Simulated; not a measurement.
Input

```yaml
crystal:
  lattice:
    - [4.3863203316, 0.0, 0.0]
    - [-2.1931601658, 3.7986648363, 0.0]
    - [0.0, 0.0, 2.75282063]
  atoms:
    - { symbol: Ru, position: [0.0, 1.0, 0.0] }
    - { symbol: Ru, position: [0.3333333333, 0.6666666667, 0.5] }
    - { symbol: Ru, position: [0.6666666667, 0.3333333333, 0.5] }
hamiltonian:
  xc: pbesol
  pseudopotentials:
    kind: paw
    paw:
      Ru: "pseudopotentials/Ru.paw"
basis:
  ecutwfc: 420
  fft_grid_basis: typed
kpoints:
  mp_grid: { grid: [10, 10, 13], shift: [0, 0, 0] }
magnetization:
  spin_polarized: false
scf:
  occupations: { method: fermi_dirac, width: 0.1 }
  lower_state_search: "off"
output:
  stress: true
  write_density: true
  write_potential: true
  elf: true
  volumetric_format: npy
```

Terminal output

```
Warning: the record states the generating functional pbe (its physics header spells it `PBE`), which answers neither for hamiltonian.xc's functional nor for the pbesol family's — results may be inconsistent (PPs are generated against a specific XC)
Engine: dft, aarch64-unknown-linux-gnu
Pseudopotentials: kind: paw
Pseudopotential: Ru, paw, valence charge 16, recommended cutoff 420 eV (normal) 
Functional definition: PBEsol
  exchange = pbesol_x
  correlation = pbesol_c
Crystal: 3 atoms, lattice volume = 45.868 Å³
Basis set: ecut = 420 eV, 915 PW (Γ)
Bands: 29, of which v1, the nominal top of the filled ones, is band 24 counted from 1 (23 counted from 0)
Symmetry: 24 space group operations
Space group: P6/mmm (ITA 191), of the structure as read, at distance tolerance 3.6e-5 Å
k-points: 98 of 1300
Non-local potential: Ru, projectors of the file, l = 0: 3, l = 1: 2, l = 2: 2, l = 3: 1
PAW form: soft (Blöchl's): semilocal exchange-correlation on the pseudo side does not see the compensation charge
PAW frozen core: Ru, regenerated for the run's functional, and the local potential with it (the file was generated under x = pbe(κ = 0.804, μ = 0.2195149727645171), c = pbe(β = 0.06672455060314922))
PAW one-centre angular grid: Ru, 590 points (default); XC on 64 Gauss nodes
Initial density: superposition of atomic densities (neutral atoms: chi_scale 0, normalization atom), corrected by the library's trained network
Initial wavefunctions: pseudopotential atomic-orbital guess
Functional: x = pbesol(κ = 0.804, μ = 0.12345679012345678), c = pbesol(β = 0.046)
SCF iter   1: F=—  HF=-17448.264521 eV  |F-HF|=—  |Δ(HF+E_count)|=         —  Δρ=1.39e-2  dr2=7.59e-2  ethr=1.77e-3  ⟨swp⟩=4.6  Hψ=9700  notcnv=0
SCF iter   2: F=—  HF=-17448.256781 eV  |F-HF|=—  |Δ(HF+E_count)|=   7.74e-3  Δρ=7.35e-3  dr2=2.91e-2  ethr=1.58e-4  ⟨swp⟩=1.1  Hψ=3660  notcnv=0
SCF iter   3: F=—  HF=-17448.253113 eV  |F-HF|=—  |Δ(HF+E_count)|=   3.67e-3  Δρ=8.93e-4  dr2=4.40e-4  ethr=6.07e-5  ⟨swp⟩=2.3  Hψ=3963  notcnv=0
SCF iter   4: F=—  HF=-17448.253103 eV  |F-HF|=—  |Δ(HF+E_count)|=   9.21e-6  Δρ=2.31e-4  dr2=2.83e-5  ethr=9.16e-7  ⟨swp⟩=2.2  Hψ=4952  notcnv=0
SCF iter   5: F=—  HF=-17448.253102 eV  |F-HF|=—  |Δ(HF+E_count)|=   1.50e-6  Δρ=4.23e-5  dr2=4.89e-7  ethr=5.89e-8  ⟨swp⟩=2.6  Hψ=5105  notcnv=0
SCF iter   6: F=-17448.253102 eV  HF=-17448.253102 eV  |F-HF|=5.09e-10  |Δ(HF+E_count)|=   2.45e-8  Δρ=5.77e-6  dr2=3.54e-9  ethr=2.08e-10  ⟨swp⟩=7.5  Hψ=18298  notcnv=0
SCF 1 converged in 6 iterations: F = -17448.253102 eV  dr2 = 3.54e-9
SCF converged after 6 iterations
Free energy (F): -17448.253102 eV
Harris-Foulkes:  -17448.253102 eV  (|F-HF|=5.09e-10)
Internal energy: -17448.120633 eV  (E = F + TS)
E sigma→0 (E₀):  -17448.186867 eV
Entropy (-TS):   -0.132469 eV (-44.156 meV/atom)
Fermi energy:    20.293918 eV
--- Per-component energies (eV) ---
  E_band       = -303.681263
  E_kinetic    = 1530.843643
  E_local      = -4170.160623  (includes V_loc(G=0)·N_el)
  E_nonlocal   = 1035.001770
  E_hartree    = 1338.392362
  E_xc         = -563.269790
  E_vxc        = -709.177936  (∫ρ·V_xc dr)
  E_paw        = -10198.082561  (= ΣΔE_a)
  E_vpaw       = -666.973258  (= ΣTr[D̂ρ^β])
  E_aug_tail   = -0.000559  (compensation charges beyond the density's cutoff)
  E_ewald      = -6421.604763
  E_core_change = 0.759888  (= ΣΔE_core)
  E_smearing   = -0.132469  (= −TS)
  E_closure    = 0.000000  (closes the sum)
  Σ components = -17448.253102   (vs F -17448.253102, Δ=0.00e0)
--- Stress (GPa, compression-positive) ---
      -29.343620      -0.000000       0.000000
       -0.000000     -29.343620       0.000000
        0.000000       0.000000     -25.424944
  P = ⅓ Tr σ = -28.0374 GPa (-280.374 kbar)
--- Band table (eV; the first three rows and the last of 98) ---
  k-point 0: bands = ["-52.6968", "-52.5080", "-52.5035", "-22.9455", "-22.9455", "-22.6190", "-22.6190", "-22.4167", "-22.2311", "-22.2100", "-22.1988", "-22.1988", "12.8055", "15.0429", "17.2344", "17.2344", "17.2853", "17.2853", "17.3530", "17.8472", "18.4510", "18.4510", "19.0673", "19.0673", "19.1698", "19.1698", "21.7256", "21.7256", "28.8623"]
  k-point 1: bands = ["-52.6936", "-52.5057", "-52.5018", "-22.9426", "-22.9426", "-22.6118", "-22.6118", "-22.4401", "-22.2547", "-22.2375", "-22.2016", "-22.2016", "12.9551", "15.1883", "17.0638", "17.0638", "17.1554", "17.1554", "17.5634", "17.9942", "18.3198", "18.3198", "19.1888", "19.1888", "19.3282", "19.3282", "21.6566", "21.6566", "28.9788"]
  k-point 2: bands = ["-52.6848", "-52.4992", "-52.4972", "-22.9345", "-22.9345", "-22.5910", "-22.5910", "-22.5045", "-22.3197", "-22.3134", "-22.2098", "-22.2098", "13.3801", "15.5932", "16.6226", "16.6226", "16.8313", "16.8313", "18.1753", "18.2300", "18.2300", "18.4377", "19.1895", "19.1895", "19.7552", "19.7552", "21.5105", "21.5105", "29.2405"]
  k-point 97: bands = ["-52.5656", "-52.5437", "-52.4758", "-23.0520", "-22.7885", "-22.7498", "-22.6387", "-22.6115", "-22.5269", "-22.4118", "-22.3943", "-22.2038", "14.7685", "15.8165", "16.2578", "16.4172", "16.5821", "16.8187", "17.3876", "17.9811", "18.4314", "18.6952", "19.7137", "21.1831", "21.6342", "21.7913", "22.0621", "22.9685", "24.9114"]
```

Run time: the PBEsol equation of state behind this (3 atoms in its input) needed 4.9 s on 2 threads of Arm Neoverse V1. The host was shared with other jobs. The program was a development build.
